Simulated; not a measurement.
input.yaml

```yaml
crystal:
  lattice:
    - [2.2611839976, 0.0, 0.0]
    - [0.0, 2.2611839976, 0.0]
    - [0.0, 0.0, 2.2611839976]
  atoms:
    - { symbol: Cu, position: [0.0, 0.0, 0.0] }
hamiltonian:
  xc: pbesol
  pseudopotentials:
    kind: paw
    paw:
      Cu: "pseudopotentials/Cu.paw"
basis:
  ecutwfc: 420
  fft_grid_basis: typed
kpoints:
  mp_grid: { grid: [15, 15, 15], shift: [0, 0, 0] }
magnetization:
  spin_polarized: false
scf:
  occupations: { method: fermi_dirac, width: 0.1 }
  lower_state_search: "off"
output:
  stress: true
  write_density: true
  write_potential: true
  elf: true
  volumetric_format: npy
```

and its output:

```
Warning: the record states the generating functional pbe (its physics header spells it `PBE`), which answers neither for hamiltonian.xc's functional nor for the pbesol family's — results may be inconsistent (PPs are generated against a specific XC)
Engine: dft, aarch64-unknown-linux-gnu
Pseudopotentials: kind: paw
Pseudopotential: Cu, paw, valence charge 19, recommended cutoff 420 eV (normal) 
Functional definition: PBEsol
  exchange = pbesol_x
  correlation = pbesol_c
Crystal: 1 atoms, lattice volume = 11.561 Å³
Basis set: ecut = 420 eV, 251 PW (Γ)
Bands: 14, of which v1, the nominal top of the filled ones, is band 10 counted from 1 (9 counted from 0)
Symmetry: 48 space group operations
Space group: Pm-3m (ITA 221), of the structure as read, at distance tolerance 2.3e-5 Å
k-points: 120 of 3375
Non-local potential: Cu, projectors of the file, l = 0: 3, l = 1: 2, l = 2: 3, l = 3: 1
PAW form: soft (Blöchl's): semilocal exchange-correlation on the pseudo side does not see the compensation charge
PAW frozen core: Cu, regenerated for the run's functional, and the local potential with it (the file was generated under x = pbe(κ = 0.804, μ = 0.2195149727645171), c = pbe(β = 0.06672455060314922))
PAW one-centre angular grid: Cu, 590 points (default); XC on 64 Gauss nodes
Initial density: superposition of atomic densities (neutral atoms: chi_scale 0, normalization atom), corrected by the library's trained network
Initial wavefunctions: pseudopotential atomic-orbital guess
Functional: x = pbesol(κ = 0.804, μ = 0.12345679012345678), c = pbesol(β = 0.046)
SCF iter   1: F=—  HF=-6588.156306 eV  |F-HF|=—  |Δ(HF+E_count)|=         —  Δρ=1.55e-2  dr2=1.33e-2  ethr=1.77e-3  ⟨swp⟩=5.3  Hψ=8486  notcnv=0
SCF iter   2: F=—  HF=-6588.153021 eV  |F-HF|=—  |Δ(HF+E_count)|=   3.28e-3  Δρ=3.01e-3  dr2=4.92e-4  ethr=6.99e-5  ⟨swp⟩=2.6  Hψ=3495  notcnv=0  defer=15
SCF iter   3: F=—  HF=-6588.152926 eV  |F-HF|=—  |Δ(HF+E_count)|=   9.47e-5  Δρ=1.03e-3  dr2=5.09e-5  ethr=2.59e-6  ⟨swp⟩=1.1  Hψ=1665  notcnv=0  defer=15
SCF iter   4: F=—  HF=-6588.152900 eV  |F-HF|=—  |Δ(HF+E_count)|=   2.67e-5  Δρ=5.93e-5  dr2=1.23e-7  ethr=2.68e-7  ⟨swp⟩=2.1  Hψ=2360  notcnv=0  defer=15
iter 5 did not close the SCF: its close was put off for the readings that it lacked (scf_convergence_deferred on its scf_iter line)
SCF iter   5: F=-6588.152900 eV  HF=-6588.152900 eV  |F-HF|=3.04e-9  |Δ(HF+E_count)|=   8.39e-8  Δρ=3.79e-6  dr2=7.77e-10  ethr=6.46e-10  ⟨swp⟩=2.0  Hψ=2461  notcnv=0  defer=15
SCF iter   6: F=-6588.152900 eV  HF=-6588.152900 eV  |F-HF|=5.46e-12  |Δ(HF+E_count)|=   1.08e-9  Δρ=1.20e-7  dr2=6.36e-13  ethr=4.09e-12  ⟨swp⟩=4.9  Hψ=8804  notcnv=0
SCF 1 converged in 6 iterations: F = -6588.152900 eV  dr2 = 6.36e-13
SCF converged after 6 iterations
Free energy (F): -6588.152900 eV
Harris-Foulkes:  -6588.152900 eV  (|F-HF|=5.46e-12)
Internal energy: -6588.145985 eV  (E = F + TS)
E sigma→0 (E₀):  -6588.149442 eV
Entropy (-TS):   -0.006915 eV (-6.915 meV/atom)
Fermi energy:    16.826581 eV
--- Per-component energies (eV) ---
  E_band       = -355.543103
  E_kinetic    = 302.311209
  E_local      = -4127.820331  (includes V_loc(G=0)·N_el)
  E_nonlocal   = 393.554313
  E_hartree    = 1822.175381
  E_xc         = -89.541973
  E_vxc        = -116.087828  (∫ρ·V_xc dr)
  E_paw        = -1627.676742  (= ΣΔE_a)
  E_vpaw       = -451.851462  (= ΣTr[D̂ρ^β])
  E_aug_tail   = 0.000209  (compensation charges beyond the density's cutoff)
  E_ewald      = -3261.354253
  E_core_change = 0.206202  (= ΣΔE_core)
  E_smearing   = -0.006915  (= −TS)
  E_closure    = -0.000000  (closes the sum)
  Σ components = -6588.152900   (vs F -6588.152900, Δ=0.00e0)
--- Stress (GPa, compression-positive) ---
       21.651106       0.000000       0.000000
       -0.000000      21.651106       0.000000
        0.000000       0.000000      21.651106
  P = ⅓ Tr σ = 21.6511 GPa (216.511 kbar)
--- Band table (eV; the first three rows and the last of 120) ---
  k-point 0: bands = ["-95.3508", "-52.7594", "-52.7594", "-52.7594", "7.5015", "12.2379", "12.2379", "15.5632", "15.5632", "15.5632", "36.4062", "36.4062", "36.4062", "40.1724"]
  k-point 1: bands = ["-95.3497", "-52.7692", "-52.7586", "-52.7586", "7.6400", "12.2559", "12.2970", "15.5143", "15.5143", "15.5671", "34.5436", "36.5892", "36.5892", "40.2157"]
  k-point 2: bands = ["-95.3465", "-52.7968", "-52.7563", "-52.7563", "8.0482", "12.3073", "12.4696", "15.3784", "15.3784", "15.5783", "31.5814", "37.1283", "37.1283", "40.3469"]
  k-point 119: bands = ["-95.2765", "-52.9345", "-52.9343", "-52.9343", "12.6175", "12.6596", "12.6596", "16.2565", "16.2565", "27.3994", "28.2328", "28.2328", "30.5726", "34.0278"]
```

The PBEsol equation of state behind this took 0.89 s of wall time on 2 threads (processor not recorded). The program was a development build.
